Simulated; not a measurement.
Theory: DFT PBE, scalar-relativistic, plane waves, PAW. Settings: cutoff 420 eV, Γ-centred meshes spaced at most about 0.3 Å⁻¹ (2π included), Gaussian smearing. No spin polarisation.

Temperature and zero-point effects are left out.

Two relaxed structures of NaAgPtC6N6:

1. Space group F-43m (No. 216), cubic, a = 11.317 Å. Around Na lie 12 N at 4.02 Å and 12 C at 4.08 Å (long against the sum of covalent radii); Ag is surrounded by 6 N at 2.47 Å; around Pt lie 6 C at 2.02 Å; around C lie 1 N at 1.16 Å, 1 Pt at 2.02 Å, 4 C at 2.86 Å, 1 Ag at 3.64 Å, 4 N at 3.77 Å, 1 C at 4.04 Å and 2 Na at 4.08 Å; N has 1 C at 1.16 Å, 1 Ag at 2.47 Å, 1 Pt at 3.18 Å, 4 N at 3.50 Å, 4 C at 3.77 Å and 2 Na at 4.02 Å.

2. Space group F-43m (No. 216), cubic, a = 11.228 Å. Na has 12 C at 3.99 Å and 12 N at 4.05 Å (long against the sum of covalent radii); Ag is surrounded by 6 C at 2.43 Å; around Pt lie 6 N at 2.01 Å; C has 1 N at 1.17 Å, 1 Ag at 2.43 Å, 1 Pt at 3.18 Å, 4 C at 3.44 Å, 4 N at 3.76 Å and 2 Na at 3.99 Å; N has 1 C at 1.17 Å, 1 Pt at 2.01 Å, 4 N at 2.84 Å, 1 Ag at 3.61 Å, 4 C at 3.76 Å, 1 N at 4.01 Å and 2 Na at 4.05 Å.

Question: Which placement of the atoms is lower in energy, and by how much?

Answer: Cell 1 is lower, by 279 meV/atom. The two share one framework of sites and differ in which element sits where. Cell 1 has space group F-43m (No. 216), 24.2 Å³/atom and a gap of 2.22 eV on its mesh; cell 2 has space group F-43m (No. 216), 23.6 Å³/atom and a gap of 1.22 eV. The shortest distance is 1.16 Å (C–N) in cell 1 and 1.17 Å (C–N) in cell 2. Even the lower one lies +0.38 eV/atom against the reference forms of the elements (uncorrected), so neither is stable at this level. Both come from invented guesses.

Spin–orbit coupling, which can matter for Pt, is left out. Kohn–Sham gaps at this level usually fall short of measured ones. Cells relaxed within their symmetry can be saddle points.
